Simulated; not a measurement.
Level of theory: DFT PBE, scalar-relativistic, plane waves, PAW. All cells share a 420 eV cutoff and Γ-centred k meshes spaced at most about 0.3 Å⁻¹ (about 0.25 or finer for metals, 2π included). No spin polarisation in the final relaxations.

These are static total energies at zero pressure.

Two relaxed structures of Zr₂Cl:

A.

```yaml
crystal:
  lattice:
    - [4.01889, 0.00000, 0.00000]
    - [0.00000, 4.01889, 0.00000]
    - [0.00000, 0.00000, 7.35343]
  atoms:
    - { symbol: Zr, position: [0.50000, 0.50000, 0.00000] }
    - { symbol: Zr, position: [0.00000, 0.00000, 0.00000] }
    - { symbol: Zr, position: [0.50000, 0.00000, 0.36930] }
    - { symbol: Zr, position: [0.00000, 0.50000, 0.63070] }
    - { symbol: Cl, position: [0.50000, 0.00000, 0.73816] }
    - { symbol: Cl, position: [0.00000, 0.50000, 0.26184] }
```

B.

```yaml
crystal:
  lattice:
    - [5.10662, 0.00000, 0.00000]
    - [-2.55331, 4.42246, 0.00000]
    - [0.00000, 0.00000, 3.00714]
  atoms:
    - { symbol: Zr, position: [0.66667, 0.33333, 0.00000] }
    - { symbol: Zr, position: [0.33333, 0.66667, 0.00000] }
    - { symbol: Cl, position: [0.00000, 0.00000, 0.00000] }
```

Task: Which is lower in energy, and by how much?

Result: A is lower, by 0.39 eV/atom. A has space group P4/nmm (No. 129), 19.8 Å³/atom and no gap on its mesh; B has space group P6/mmm (No. 191), 22.6 Å³/atom and no gap. Counting Cl atoms around Zr (those within 1.25 times the shortest such distance or 1.15 times the sum of covalent radii, 1.27 where that leaves under three; a slash parts the counts of unlike sites), A has Zr 4/5 and B has Zr 3. The denser one is the lower, and pressure would at first widen the difference. In A, Zr on a site of symmetry -4m2 is surrounded by 4 Cl at 2.78 Å, 4 Zr at 2.84 Å and 4 Zr at 3.38 Å; Zr on a site of symmetry 4mm is surrounded by 1 Cl at 2.71 Å, 4 Cl at 2.95 Å and 8 Zr at 3.38–3.43 Å; Cl has 5 Zr at 2.71–2.78 Å and 4 Zr at 2.95 Å. In B, around Zr lie 3 Cl at 2.95 Å and 5 Zr at 2.95–3.01 Å; around Cl lie 6 Zr at 2.95 Å and 2 Cl at 3.01 Å. Both come from invented guesses.

In P6/mmm an odd number of electrons in the primitive cell allows no gap without spin; a larger cell or a magnetic state could open one. Cells relaxed within their symmetry can be saddle points.

Run times: of two of the runs behind this (PBE cell relaxation; inputs of 3 to 6 atoms), the shorter needed 74 s of wall time and the longer 3.7 min, on one thread of Intel Xeon at 2.5 GHz (Skylake/Cascade Lake). Launch command: `dft run input.yaml --threads 1 --pin off --max-ram 2560MiB --backend cpu --events-out ev --progress --plain --runs-dir out`. The hosts were shared, so the times are rough. The program was a development build.
